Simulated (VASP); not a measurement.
# Settings for MgS: self-consistent run

MgS, I4mm (no. 107), 2 atoms in the cell. R2SCAN; PAW potentials S, Mg (PBE set). VASP 6.6.1. The cell is changed on purpose: last atom moved by 0.05 Å along z, cell strained by +1.0% along z.

Wanted: energy within 2 meV/atom; forces within 0.01 eV/Å.

What the run is for: forces.

POSCAR:
```
MgS
1.0
    0.0000000000      2.6016500000      2.6276665000
    2.6016500000      0.0000000000      2.6276665000
    2.6016500000      2.6016500000      0.0000000000
S Mg
1 1
Direct
    0.5000000000      0.5000000000      0.5000000000
    0.0096092900      0.0096092900     -0.0096092900
```

The series start from Plane-wave cutoff (eV): 340; k-point mesh: 7 × 7 × 7; Kinetic-energy density mixed (LMIXTAU): LMIXTAU=True; Density mixing: defaults; Electronic threshold (eV): 1e-6. Each series keeps the choices made before it, and each single choice may use up half of a tolerance.

## Plane-wave cutoff (eV)

| Plane-wave cutoff (eV) | Energy less reference (meV/atom) | Forces, largest deviation (eV/Å) | SCF iterations |
|---|---|---|---|
| 210 | -0.7 | 0.003 | 20 |
| 260 | 4.7 | 0.001 | 19 |
| 300 | 2.0 | 0.002 | 21 |
| 340 | 1.0 | 0.001 | 23 |
| 390 | 0.9 | 0.001 | 23 |
| 460 | 0.7 | 0.001 | 21 |
| 550 | 0.3 | 0.000 | 21 |
| 650 (reference) | 0.0 | 0.000 | 21 |

Chosen: 390, the loosest value from which every tighter one stays within half of the tolerance.

## k-point mesh

| k-point mesh | Energy less reference (meV/atom) | Forces, largest deviation (eV/Å) | SCF iterations |
|---|---|---|---|
| 3 × 3 × 3 | 101.1 | 0.008 | 23 |
| 4 × 4 × 4 | 19.6 | 0.002 | 21 |
| 5 × 5 × 5 | 4.3 | 0.001 | 19 |
| 6 × 6 × 6 | 1.0 | 0.000 | 23 |
| 7 × 7 × 7 | 0.3 | 0.000 | 23 |
| 9 × 9 × 9 | 0.0 | 0.000 | 22 |
| 11 × 11 × 11 | 0.0 | 0.000 | 23 |
| 14 × 14 × 14 (reference) | 0.0 | 0.000 | 22 |

Chosen: 7 × 7 × 7.

## Kinetic-energy density mixed (LMIXTAU)

| Kinetic-energy density mixed (LMIXTAU) | Energy less reference (meV/atom) | Forces, largest deviation (eV/Å) | SCF iterations |
|---|---|---|---|
| LMIXTAU=True | 0.0 | 0.000 | 23 |
| LMIXTAU=False | 0.0 | 0.000 | 13 |

Chosen: LMIXTAU=True.

## Density mixing

| Density mixing | Energy less reference (meV/atom) | Forces, largest deviation (eV/Å) | SCF iterations |
|---|---|---|---|
| defaults | 0.0 | 0.000 | 23 |
| BMIX=0.5 | 0.0 | 0.000 | 19 |
| MAXMIX=-10 | 0.0 | 0.000 | 23 |
| INIMIX=0 | 0.0 | 0.000 | 20 |
| AMIN=0.01 | 0.0 | 0.000 | 23 |
| AMIX=0.2 | 0.0 | 0.000 | 19 |
| AMIX=0.1 | 0.0 | 0.000 | 22 |

Chosen: defaults.

## Electronic threshold (eV)

| Electronic threshold (eV) | Energy less reference (meV/atom) | Forces, largest deviation (eV/Å) | SCF iterations |
|---|---|---|---|
| 0.001 | 0.1 | 0.000 | 13 |
| 0.0001 | 0.0 | 0.000 | 15 |
| 1e-5 | 0.0 | 0.000 | 17 |
| 1e-6 | 0.0 | 0.000 | 23 |
| 1e-7 (reference) | 0.0 | 0.000 | 27 |

Chosen: 0.001.

## All choices together

| Input | Energy less reference (meV/atom) | Forces, largest deviation (eV/Å) |
|---|---|---|
| the program's defaults (naive) | 8.2 | 0.001 |
| chosen settings | 1.3 | 0.001 |
| reference settings throughout | 0.0 | 0.000 |

The tolerance is met.

Values of the reference run: Forces: 0, 0, 0.1163, 0, 0, -0.1163 eV/Å.

## The input

INCAR:
```
  METAGGA = R2SCAN
  ISMEAR = 0
  SIGMA = 0.03
  LWAVE = False
  LCHARG = False
  ISIF = 2
  PREC = Accurate
  LASPH = True
  LREAL = False
  ALGO = Normal
  EDIFF = 0.001
  NELM = 120
  GGA_COMPAT = False
  ENCUT = 390
  EFERMI = MIDGAP
  LMIXTAU = True
```

KPOINTS:
```
Automatic mesh
0
Gamma
  7 7 7
  0 0 0
```

Commands:
```
cat potpaw_PBE.64/S/POTCAR potpaw_PBE.64/Mg/POTCAR > POTCAR
mpirun -np 1 vasp_std > vasp.out
```

The chosen input took VASP 6.6.1 15 s on 1 core (AMD EPYC 9R45 (Zen 5)), a shared host.

## An input that fails: damping step far too long

The electronic loop stops at its limit of 60 steps.

Changes against the starting input:
```
- ALGO = Normal
- NELM = 120
+ ALGO = Damped
+ NELM = 60
+ TIME = 2.0
```
